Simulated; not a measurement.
# Au, dhcp: geometry optimisation

All numbers below come from DFT, PBE, plane waves (420 eV) with PAW, scalar-relativistic.

k-point mesh 13×13×4, Fermi-Dirac smearing 0.1 eV, no spin polarisation. Cell and atoms relax.

Starting structure:

```
Au
1.0
     2.88375    0.00000    0.00000
    -1.44187    2.49740    0.00000
     0.00000    0.00000    9.41832
Au
4
Direct
  0.00000 0.00000 0.00000
  0.00000 0.00000 0.50000
  0.33333 0.66667 0.25000
  0.66667 0.33333 0.75000
```

**Question.** The pressure at the start is 9.6 GPa. By how much does the volume change?

**Answer.** From 16.96 to 17.98 Å³ per atom, 6.0 %. The final cell has a = 2.918 Å, c = 9.755 Å (c/a = 3.343).

**Question.** How much energy does the relaxation gain?

**Answer.** 30.2 meV per atom.

The PBE relaxation behind this (4 atoms in its input) took 69 s on one thread (processor not recorded). The program was a development build.
